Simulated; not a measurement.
Al₃InN₄ as one 8-atom ordering (I-42m) on the zincblende lattice at its r2SCAN geometry, run at 2 levels of theory. (Calculated; spin-unpolarised; the phase may be known or hypothetical.)

The r2SCAN input:
```yaml
crystal:
  lattice:
    - [-2.2669788682, 2.2669788682, 4.4861399006]
    - [2.2669788682, -2.2669788682, 4.4861399006]
    - [2.2669788682, 2.2669788682, -4.4861399006]
  atoms:
    - { symbol: Al, position: [0.75, 0.25, 0.5] }
    - { symbol: "N", position: [0.1386312599, 0.5912132884, 0.0] }
    - { symbol: Al, position: [0.5, 0.5, 0.0] }
    - { symbol: "N", position: [0.8613687401, 0.8613687401, 0.4525820285] }
    - { symbol: Al, position: [0.25, 0.75, 0.5] }
    - { symbol: "N", position: [0.5912132884, 0.1386312599, 0.0] }
    - { symbol: In, position: [0.0, 0.0, 0.0] }
    - { symbol: "N", position: [0.4087867116, 0.4087867116, 0.5474179715] }
kpoints:
  mp_grid: { grid: [8, 8, 8] }
  band_path:
    path:
      - [0.0, 0.0, 0.0]
      - [0.0, 0.0, 0.5]
      - [0.25, 0.25, 0.25]
      - [0.0, 0.5, 0.0]
      - [0.5, 0.5, -0.5]
      - [0.3138394779, 0.6861605221, -0.3138394779]
      - [-0.3138394779, 0.3138394779, 0.3138394779]
      - [-0.1276789558, 0.1276789558, 0.5]
      - [0.5, 0.5, -0.1276789558]
    npoints: 1
hamiltonian:
  xc: r2scan
scf:
  occupations: { method: fixed }
  n_extra_bands: 6
output:
  forces: true
  stress: true
  eigenvalues: true
```

Main results, then, where recorded, the levels near the gap in eV from the Fermi energy (columns number the bands from 0), one row a point of the path (Γ, X, P, N, M, S, S₀, R, G):
```
Crystal: 8 atoms, lattice volume = 92.221 Å³
Symmetry: 8 space group operations
Space group: I-42m (ITA 121)
```
```
Basis set: ecut = 500 eV, 2373 PW (Γ)
k-points: 59 of 512 (time reversal used)
SCF 1 converged in 6 iterations: F = -8781.855568 eV  dr2 = 7.53e-8
Free energy (F): -8781.855568 eV
Fermi energy:    7.720863 eV
--- Forces (eV/Å), atoms counted from 1 ---
  atom   1  Al      0.00000      0.00000      0.00000
  atom   2  N     -0.00010      0.00010    -0.00027
  atom   3  Al      0.00000      0.00000      0.00000
  atom   4  N     -0.00010    -0.00010      0.00027
  atom   5  Al      0.00000      0.00000      0.00000
  atom   6  N       0.00010    -0.00010    -0.00027
  atom   7  In      0.00000      0.00000      0.00000
  atom   8  N       0.00010      0.00010      0.00027
--- Stress (GPa, compression-positive) ---
        0.006429       0.000000       0.000000
        0.000000       0.006429       0.000000
        0.000000       0.000000      -0.006259
  P = ⅓ Tr σ = 0.0022 GPa (0.022 kbar)
```
```tsv
band_18	band_19	band_20	band_21	band_22	band_23
-0.247	0.000	0.000	3.020	4.044	6.702
-0.442	-0.205	-0.138	5.551	6.672	7.518
-0.818	-0.188	-0.188	5.647	7.206	7.206
-0.920	-0.679	-0.608	5.810	6.348	6.828
-1.423	-0.569	-0.569	4.066	4.066	5.101
-1.350	-0.479	-0.394	5.116	5.904	6.278
-1.350	-0.479	-0.394	5.116	5.904	6.278
-0.800	-0.307	-0.204	5.516	6.809	6.867
-0.800	-0.307	-0.204	5.516	6.809	6.867
```

The r2SCAN gap is direct at Γ: 3.02 eV.

**Question.** Another run on the same cell gave
```
Basis set: ecut = 420 eV, 1791 PW (Γ)
k-points: 13 of 64 (time reversal used)
SCF 1 stopped early in 2 iterations: F = -8753.933707 eV  dr2 = 2.60e-4
SCF 2 stopped early in 6 iterations: F = -8759.115156 eV  dr2 = 3.91e-6
hybrid outer 1: dexx = +1.667e-2 eV, tail = 2.62e-5 eV
SCF 3 converged in 4 iterations: F = -8759.114986 eV  dr2 = 2.03e-9
hybrid outer 2: dexx = +2.517e-7 eV, tail = 8.18e-9 eV, Δε = 3.07e-3 eV, ΔF = 1.68e-3 eV/Å
Free energy (F): -8759.114986 eV
Fermi energy:    7.097388 eV
--- Forces (eV/Å), atoms counted from 1 ---
  atom   1  Al      0.00000      0.00000      0.00000
  atom   2  N       0.06239    -0.06239      0.06711
  atom   3  Al      0.00000      0.00000      0.00000
  atom   4  N       0.06239      0.06239    -0.06711
  atom   5  Al      0.00000      0.00000      0.00000
  atom   6  N     -0.06239      0.06239      0.06711
  atom   7  In      0.00000      0.00000      0.00000
  atom   8  N     -0.06239    -0.06239    -0.06711
--- Stress (GPa, compression-positive) ---
       -0.955597       0.000000       0.000000
        0.000000      -0.955597       0.000000
        0.000000       0.000000      -0.962976
  P = ⅓ Tr σ = -0.9581 GPa (-9.581 kbar)
```
```tsv
band_18	band_19	band_20	band_21	band_22	band_23
-0.252	0.000	0.000	3.764	4.662	7.429
-0.471	-0.198	-0.142	6.454	7.380	8.285
-0.874	-0.190	-0.190	6.574	7.953	7.953
-0.962	-0.729	-0.626	6.712	7.084	7.546
-1.479	-0.588	-0.588	4.681	4.681	5.926
-1.430	-0.509	-0.397	5.836	6.595	7.151
-1.430	-0.509	-0.397	5.836	6.595	7.151
-0.837	-0.314	-0.211	6.398	7.536	7.603
-0.837	-0.314	-0.211	6.398	7.536	7.603
```
Which level of theory and mesh gave it?

**Answer.** It is HSE06, judged by the exchange loop and the size of the gap (a near hybrid could fit too), on 4×4×4; the blocks that differ from the first input, but for the band path:
```yaml
kpoints:
  mp_grid: { grid: [4, 4, 4] }
hamiltonian:
  xc: hse06
```
With HSE06 the gap is 3.76 eV and direct, at Γ. The mean pressure at these positions is -1.0 GPa, compression counted positive. (The program warns that its thresholds are loose for a hybrid's stress.)

The hybrids run on coarser meshes, which limits their stresses and small splittings of levels.

Totals of different functionals can't be compared.

Spin-orbit coupling is left out, which matters wherever the heavy atoms make up the band edges.

The meshes of the hybrids are coarse, so their gaps aren't converged to the digits shown.

Timing: 5 timed runs behind this (inputs of 8 atoms) needed 10 to 53 s of wall time each (median 41 s), on 2 threads of AMD EPYC 7R13 (Zen 3), plus one NVIDIA H100 GPU for one of the runs. Among them: r2SCAN single point, 12 s on 2 threads; r2SCAN relaxation, 41 s on 2 threads; HSE06 single point, 46 s on one NVIDIA H100 GPU, with 2 threads. Launch command of the longest: `dft run input.yaml --threads 2 --pin off --max-ram 20275MiB --backend cpu --events-out ev --progress --plain --runs-dir out`. Each time covers all that its run computed. The hosts were shared, and the program was a development build.
